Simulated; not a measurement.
**Two self-consistent states of EuAgBi**

Aim: solve EuAgBi (a known structure type filled with other elements, at an estimated volume) from each of its saved states, at one geometry and mesh, and see which is lowest and how they differ.

Method: DFT, PBE, plane waves, PAW.

**1. The cell**

It takes space group P6_3/mmc (No. 194, hexagonal). Conventional cell: a = 4.672 Å, b = 4.672 Å, c = 8.564 Å, α = 90.00°, β = 90.00°, γ = 120.00°. Ag (site symmetry -6m2) has 3 Bi at 2.70 Å as nearest neighbours. Bi (site symmetry -6m2) is surrounded by 3 Ag at 2.70 Å. Eu (site symmetry -3m) has 6 Ag at 3.44 Å and 6 Bi at 3.44 Å as nearest neighbours.

In its conventional cell, by symmetry (the run takes the cell typed in the input):

```cif
data_structure
_symmetry_space_group_name_H-M 'P6_3/mmc'
_symmetry_Int_Tables_number 194
_cell_length_a 4.6717
_cell_length_b 4.6717
_cell_length_c 8.5642
_cell_angle_alpha 90.000
_cell_angle_beta 90.000
_cell_angle_gamma 120.000
_cell_volume 161.87
loop_
_atom_site_label
_atom_site_type_symbol
_atom_site_symmetry_multiplicity
_atom_site_Wyckoff_symbol
_atom_site_fract_x
_atom_site_fract_y
_atom_site_fract_z
_atom_site_occupancy
Ag1 Ag 2 c 0.33333 0.66667 0.25000 1
Bi1 Bi 2 d 0.33333 0.66667 0.75000 1
Eu1 Eu 2 a 0.00000 0.00000 0.50000 1
```

The states: A, Eu5 up, Eu6 down (collinear spin); B, Eu5 up, Eu6 up (collinear spin). Each run reads its own saved solution as saved_state.

**2. State A: the run**

input.yaml

```yaml
crystal:
  lattice:
    - [2.33582805, 4.04576996, 0.0]
    - [-2.33582805, 4.04576996, 0.0]
    - [0.0, 0.0, 8.56417024]
  atoms:
    - { symbol: Ag, position: [0.3333, 0.3334, 0.75], spin: 0.0 }
    - { symbol: Ag, position: [0.6666, 0.6667, 0.25], spin: 0.0 }
    - { symbol: Bi, position: [0.3333, 0.3334, 0.25], spin: 0.0 }
    - { symbol: Bi, position: [0.6666, 0.6667, 0.75], spin: 0.0 }
    - { symbol: Eu, position: [0.0, 0.0, 0.0], spin: 7.0 }
    - { symbol: Eu, position: [0.0, 0.0, 0.5], spin: -7.0 }
kpoints:
  mp_grid: { grid: [5, 5, 2], shift: [0.0, 0.0, 0.0] }
magnetization:
  spin_polarized: true
scf:
  occupations: { method: gaussian, width: 0.1187 }
  lower_state_search: "off"
  max_iter: 200
hamiltonian:
  pseudopotentials: { kind: paw }
  xc: pbe
basis:
  ecutwfc: 420
  fft_grid_basis: typed
output:
  forces: true
  stress: true
  eigenvalues: true
  bader: true
  populations: true
  elf: true
  write_potential: true
  volumetric_format: npy
  dos:
    e_range: [-12, 8]
    de: 0.05
    projected: { site_lists: { Ag: [Ag], Bi: [Bi], Eu: [Eu] } }
checkpoint:
  read: saved_state
```

**4. Run from state B**

input.yaml

```yaml
crystal:
  lattice:
    - [2.33582805, 4.04576996, 0.0]
    - [-2.33582805, 4.04576996, 0.0]
    - [0.0, 0.0, 8.56417024]
  atoms:
    - { symbol: Ag, position: [0.3333, 0.3334, 0.75] }
    - { symbol: Ag, position: [0.6666, 0.6667, 0.25] }
    - { symbol: Bi, position: [0.3333, 0.3334, 0.25] }
    - { symbol: Bi, position: [0.6666, 0.6667, 0.75] }
    - { symbol: Eu, position: [0.0, 0.0, 0.0] }
    - { symbol: Eu, position: [0.0, 0.0, 0.5] }
kpoints:
  mp_grid: { grid: [5, 5, 2], shift: [0.0, 0.0, 0.0] }
  band_path:
    path:
      - [0.0, 0.0, 0.0]
      - [0.49999996, -1.8e-07, 0.0]
      - [0.66666649, 0.33333306, 0.0]
      - [0.0, 0.0, 0.0]
      - [0.0, 0.0, 0.5]
      - [0.49999996, -1.8e-07, 0.5]
      - [0.66666649, 0.33333306, 0.5]
      - [0.0, 0.0, 0.5]
    npoints: 7
magnetization:
  spin_polarized: true
scf:
  occupations: { method: gaussian, width: 0.1187 }
  lower_state_search: "off"
  max_iter: 200
hamiltonian:
  pseudopotentials: { kind: paw }
  xc: pbe
basis:
  ecutwfc: 420
  fft_grid_basis: typed
output:
  forces: true
  stress: true
  eigenvalues: true
  bader: true
  populations: true
  elf: true
  write_potential: true
  volumetric_format: npy
  dos:
    e_range: [-12, 8]
    de: 0.05
    projected: { site_lists: { Ag: [Ag], Bi: [Bi], Eu: [Eu] } }
checkpoint:
  read: saved_state
```

(Steps that only read results are left out.)

Before running it: what results should come out? Wanted: for each run, free energy; largest site moment; size of the net moment; gap; pressure; largest force.

As calculated:

```
state  free energy (meV/atom)  largest site moment (μB)  size of the net moment (μB/cell)  gap (eV)  pressure (GPa)  largest force (eV/Å)  SCF cycles
    A                     4.2                      6.87                              0.00     metal             6.2                  0.00          12
    B                     0.0                      6.87                             14.06     metal             6.0                  0.00           9
```

**Reading.** State B wins by 4.2 meV per atom over A. Every run converged, so convergence alone does not show that a state is the lowest.

Caveats: an open f shell without a U or exact exchange, whose levels then sit too near the Fermi level; the k mesh is coarse for a cell without a gap.

Of two timed runs behind this (inputs of 6 atoms), the shorter took 94 s of wall time and the longer 2.1 min, on one thread (processor not recorded). The program was a development build.
